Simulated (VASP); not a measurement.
## BeSe (strained zincblende), r²SCAN single-point calculation: the unnamed code's output and VASP's

```xyz
2
Lattice="0.0000 2.4778 2.6581 2.4778 0.0000 2.6581 2.4778 2.4778 0.0000" Properties=species:S:1:pos:R:3 pbc="T T T"
Be    0.0000    0.0000    0.0000
Se    1.2389    1.2389    1.3291
```

The unnamed code printed

```
SCF 1 converged in 6 iterations: F = -5573.284921 eV  dr2 = 1.51e-9
  greatest PAW one-centre occupation: 1.000 electrons in one spin orbital (limit 2), on the Se atom at site 1 (counted from 0), in its partial waves of l = 2
NSCF: frozen V_eff on 7 k-points
SCF converged after 6 iterations
Free energy (F): -5573.284921 eV
Harris-Foulkes:  -5573.284921 eV  (|F-HF|=3.95e-9)
Internal energy: -5573.284921 eV  (E = F + TS)
E sigma→0 (E₀):  -5573.284921 eV
Fermi energy:    7.454619 eV
--- Per-component energies (eV) ---
  E_band       = -387.889410
  E_kinetic    = 140.847974
  E_local      = -2483.616255  (includes V_loc(G=0)·N_el)
  E_nonlocal   = -591.952231
  E_hartree    = 1231.557317
  E_xc         = -118.219150
  E_vxc        = -129.261278  (∫ρ·V_xc dr)
  E_paw        = -1985.225920  (= ΣΔE_a)
  E_vpaw       = 206.948748  (= ΣTr[D̂ρ^β])
  E_aug_tail   = -0.000206  (compensation charges beyond the density's cutoff)
  E_vtau       = 6.028797  (kinetic-family band-sum trace: ∫τ·v_τ [+ j·A + Jᵃ·Aᵃ] dr)
  E_ewald      = -1764.899652
  E_core_change = -1.776797  (= ΣΔE_core)
  E_smearing   = -0.000000  (= −TS)
  E_closure    = 0.000000  (closes the sum)
  Σ components = -5573.284921   (vs F -5573.284921, Δ=0.00e0)
--- Forces (eV/Å), atoms counted from 1 ---
  atom   1  Be     0.00000000     0.00000000    -0.00000000
  atom   2  Se    -0.00000000     0.00000000    -0.00000000
  max |Σ_I F_I| component: 2.20e-16 eV/Å
--- Stress (GPa, compression-positive) ---
        6.861217      -0.000000      -0.000000
       -0.000000       6.861217       0.000000
       -0.000000       0.000000       0.003695
  P = ⅓ Tr σ = 4.5754 GPa (45.754 kbar)
--- Band table (eV; the first three rows and the last of 59) ---
  k-point 0: bands = ["-40.1669", "-40.1669", "-40.1609", "-40.1572", "-40.1479", "-7.3200", "6.9880", "7.4546", "7.4546", "12.7246", "12.8735", "12.8735", "13.0006"]
  k-point 1: bands = ["-40.1668", "-40.1667", "-40.1608", "-40.1570", "-40.1480", "-7.1474", "5.9144", "6.9025", "7.2693", "12.6314", "13.2621", "13.3387", "14.3615"]
  k-point 2: bands = ["-40.1666", "-40.1664", "-40.1607", "-40.1564", "-40.1480", "-6.6753", "3.6906", "6.3566", "6.9037", "12.4200", "13.8475", "13.9546", "16.7098"]
  k-point 58: bands = ["-40.1649", "-40.1649", "-40.1613", "-40.1575", "-40.1472", "-5.4737", "1.5234", "4.8279", "4.8279", "10.7056", "12.4160", "20.3597", "20.3597"]
```

Each program uses its own PAW datasets. VASP's cell holds 8 valence electrons and the unnamed code's 18. The unnamed code's stress includes a Pulay correction; VASP's doesn't.

Q: What does VASP give for the same cell and level of theory?

A: gap between bands v and c 2.69 eV; least direct gap 5.27 eV; pressure 4.9 GPa.

From OUTCAR

```
k-points           NKPTS =     59   k-points in BZ     NKDIM =     59   number of bands    NBANDS=     11

   NELECT =       8.0000    total number of electrons

   dimension x,y,z NGX =    28 NGY =   28 NGZ =   28
   dimension x,y,z NGXF=    56 NGYF=   56 NGZF=   56

  energy-cutoff  :      520.00
  volume of cell :       32.64
      direct lattice vectors                 reciprocal lattice vectors
     0.000000000  2.477793960  2.658100004    -0.201792404  0.201792404  0.188104285
     2.477793960  0.000000000  2.658100004     0.201792404 -0.201792404  0.188104285
     2.477793960  2.477793960  0.000000000     0.201792404  0.201792404 -0.188104285

 k-points in reciprocal lattice and weights: KPOINTS created by Atomic Simulation Env
   0.00000000  0.00000000  0.00000000       0.002
   0.12500000  0.00000000  0.00000000       0.016
   0.25000000  0.00000000  0.00000000       0.016
   0.37500000  0.00000000  0.00000000       0.016
   0.50000000  0.00000000  0.00000000       0.008
   0.12500000  0.12500000  0.00000000       0.004
   0.25000000  0.12500000  0.00000000       0.016
   0.37500000  0.12500000  0.00000000       0.016
   ...

 E-fermi :   3.7531

 k-point     1 :       0.0000    0.0000    0.0000
  band No.  band energies     occupation
      1     -11.0917      2.00000
      2       3.2147      2.00000
      3       3.6834      2.00000
      4       3.6834      2.00000
      5       8.9573      0.00000
      6       9.0969      0.00000
      7       9.0969      0.00000
      8       9.2175      0.00000
      9      15.7920      0.00000
     10      16.7907      0.00000
     11      17.6733      0.00000

 k-point     2 :       0.1250    0.0000    0.0000
  band No.  band energies     occupation
      1     -10.9192      2.00000
      2       2.1429      2.00000
      3       3.1300      2.00000
      4       3.4981      2.00000
      5       8.8565      0.00000
      6       9.4851      0.00000
      7       9.5582      0.00000
      8      10.5899      0.00000
      9      15.1183      0.00000
     10      16.4983      0.00000
     11      16.9505      0.00000

 k-point     3 :       0.2500    0.0000    0.0000
  band No.  band energies     occupation
      1     -10.4473      2.00000
      2      -0.0803      2.00000
      3       2.5838      2.00000
      4       3.1326      2.00000
      5       8.6479      0.00000
      6      10.0660      0.00000
      7      10.1767      0.00000
      8      12.9358      0.00000
      9      15.2450      0.00000
     10      15.8227      0.00000
     11      16.8792      0.00000

 k-point     4 :       0.3750    0.0000    0.0000
  band No.  band energies     occupation
      1      -9.8575      2.00000
      2      -1.8907      2.00000
      3       2.1620      2.00000
      4       2.8423      2.00000
      5       8.4399      0.00000
      6      10.1210      0.00000
      7      10.4158      0.00000
      8      14.3360      0.00000
      9      16.6617      0.00000
     10      16.8635      0.00000
     11      17.7623      0.00000

 k-point     5 :       0.5000    0.0000    0.0000
  band No.  band energies     occupation
      1      -9.5565      2.00000
      2      -2.6158      2.00000
      3       2.0082      2.00000
      4       2.7374      2.00000
      5       8.3514      0.00000
      6      10.0748      0.00000
      7      10.3889      0.00000
      8      14.5121      0.00000
      9      18.0955      0.00000
     10      18.6160      0.00000
     11      19.5227      0.00000

 k-point     6 :       0.1250    0.1250    0.0000
  band No.  band energies     occupation
      1     -10.8856      2.00000
      2       2.1210      2.00000
      3       3.0829      2.00000
      4       3.0829      2.00000
      5       8.7375      0.00000
      6      10.1212      0.00000
      7      10.1212      0.00000
      8      10.2498      0.00000
      9      13.5789      0.00000
     10      17.3311      0.00000
     11      17.9897      0.00000

 k-point     7 :       0.2500    0.1250    0.0000
  band No.  band energies     occupation
      1     -10.5327      2.00000
      2       0.5749      2.00000
      3       2.4570      2.00000
      4       2.6242      2.00000
      5       8.9550      0.00000
      6      10.0948      0.00000
      7      11.0481      0.00000
      8      11.4733      0.00000
      9      14.0608      0.00000
     10      17.4931      0.00000
     11      17.8357      0.00000

 k-point     8 :       0.3750    0.1250    0.0000
  band No.  band energies     occupation
      1      -9.9768      2.00000
      2      -1.2229      2.00000
      3       1.7419      2.00000
      4       2.3735      2.00000
      5       9.2415      0.00000
      6       9.8698      0.00000
      7      11.4181      0.00000
      8      12.8078      0.00000
      9      16.3419      0.00000
     10      17.5466      0.00000
     11      17.9361      0.00000

 ...

  Total        1.4608283      1.4608283      0.0778069      0.0000000      0.0000000     -0.0000000
  in kB       71.7097275     71.7097275      3.8194183      0.0000000      0.0000000     -0.0000000
  external PRESSURE =      49.0796244 kB  Pullay stress =       0.0000000 kB

 POSITION                                       TOTAL-FORCE (eV/Angst)
 -----------------------------------------------------------------------------------
      0.00000      0.00000      0.00000        -0.000000     -0.000000     -0.000000
      1.23890      1.23890      1.32905         0.000000      0.000000      0.000000
 -----------------------------------------------------------------------------------
    total drift:                                0.000000      0.000000      0.000000

  FREE ENERGIE OF THE ION-ELECTRON SYSTEM (eV)
  ---------------------------------------------------
  free  energy   TOTEN  =       -20.4700892006 eV

  energy  without entropy=      -20.4700892006  energy(sigma->0) =      -20.47008920
```

Timing: the r2SCAN single point behind this (2 atoms in its input) took 65 s on one MPI rank of Intel Xeon Platinum 8488C. The command was `mpirun -np 1 vasp_std`. The host was shared, so the time is rough.
